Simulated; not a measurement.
The calculation used DFT PBE, scalar-relativistic, plane waves, PAW. All cells share a 420 eV cutoff and Γ-centred k meshes spaced at most about 0.3 Å⁻¹ (about 0.25 or finer for metals, 2π included). No spin polarisation in the final relaxations.

These are static total energies at zero pressure. All come from trial cells, and lower structures may exist.

Task: Order these relaxed structures of In5GaN6 by energy, lowest first, with the energy over the lowest of them.
A. Space group P4/mmm (No. 123), tetragonal, a = 3.294 Å, c = 13.897 Å. In on a site of symmetry 4mm is surrounded by 6 N at 2.20–2.38 Å; In on a second site of symmetry 4mm has 6 N at 2.33–2.42 Å; around Ga lie 2 N at 2.15 Å and 4 N at 2.33 Å; N on a site of symmetry 4mm has 6 In at 2.33–2.38 Å; 4 more sites not described.
B. Space group P-4m2 (No. 115), tetragonal, a = 3.503 Å, c = 14.958 Å. Around In on a site of symmetry 2mm lie 4 N at 2.18 Å; In on a second site of symmetry 2mm has 4 N at 2.18 Å; Ga has 4 N at 2.03 Å; N on its first site has 4 In at 2.18 Å; 3 more sites not described.

Result: B (0 meV/atom), A (264 meV/atom). Forms: B In and Ga ordered on zinc blende sites, P-4m2; A In and Ga ordered on rock salt sites, P4/mmm. Counting N atoms around Ga and In (those within 1.25 times the shortest such distance or 1.15 times the sum of covalent radii): B has In 4, Ga 4; A has In 6, Ga 6. Even the lowest lies +0.06 eV/atom against the elements.

Cells relaxed within their symmetry can be saddle points. Some types were kept out of the candidates beforehand, so the set may lack a known form.

Of two of the runs behind this (PBE cell relaxation; inputs of 12 atoms), the shorter took 5.4 min of wall time and the longer 9.2 min, on one thread of Intel Xeon at 2.5 GHz (Skylake/Cascade Lake). Launch command: `dft run input.yaml --threads 1 --pin off --max-ram 2560MiB --backend cpu --events-out ev --progress --plain --runs-dir out`. The hosts were shared with other jobs. The program was a development build.
